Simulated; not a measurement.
An ordered 4-atom cell of Na2IBr on the rocksalt lattice (R-3m), relaxed with r2SCAN. It is trigonal, R-3m (No. 166); a = 4.392 Å, c = 21.491 Å in the conventional setting, 29.92 Å³ an atom. Br is surrounded by 6 Na at 3.03 Å; I is surrounded by 6 Na at 3.18 Å; Na is surrounded by 3 Br at 3.03 Å and 3 I at 3.18 Å.

The axes x, y and z are those of this cell:
```yaml
crystal:
  lattice:
    - [2.19624, 1.26800, 7.16364]
    - [-2.19624, 1.26800, 7.16364]
    - [0.00000, -2.53600, 7.16364]
  atoms:
    - { symbol: Br, position: [0.00000, 0.00000, 0.00000] }
    - { symbol: I, position: [0.50000, 0.50000, 0.50000] }
    - { symbol: Na, position: [0.25626, 0.25626, 0.25626] }
    - { symbol: Na, position: [0.74374, 0.74374, 0.74374] }
```

Unstrained: PBE gives a direct gap of 3.330 eV at Γ. The r2SCAN gap is direct at Γ: 4.049 eV. Meshes: PBE 8×8×8, r2SCAN 8×8×8. Strains are changes of length per length. After each strain the atoms were relaxed again with r2SCAN within the symmetry that the strain leaves, so tilts or polar shifts that break it weren't tested; points keep the names that they have in the unstrained zone. Values at 0 K without nuclear motion; spin polarisation is off, and the phase may be a hypothetical one.

(1) Apply isotropic -1.65 % on every length. How far does the gap move, against the unstrained cell?

Answers

(1) PBE: the gap goes from 3.330 to 3.428 eV (+0.098 eV); with r2SCAN the top three valence levels at Γ, grouped 2+1 from the top over 507 meV, become 2+1 over 538 meV. r2SCAN: the gap goes from 4.049 to 4.157 eV (+0.108 eV). The r2SCAN energy rises by 4.9 meV an atom.

No spin-orbit coupling is included; it can move band edges with weight on the heavy atoms by tenths of an eV.

The splittings at Γ are without spin-orbit coupling, which regroups them where it is of like size or larger.

Wall time of the runs with 4 atoms in the input: PBE relaxation, 18 s on 2 threads; r2SCAN single point (2 runs), 21 to 25 s each on 2 to 4 threads; PBE band structure, 30 s on 2 threads; PBE single point, 30 s on 4 threads; r2SCAN relaxation, 37 s on 2 threads. The processor wasn't recorded. Each time covers all that its run computed. The program was a development build.
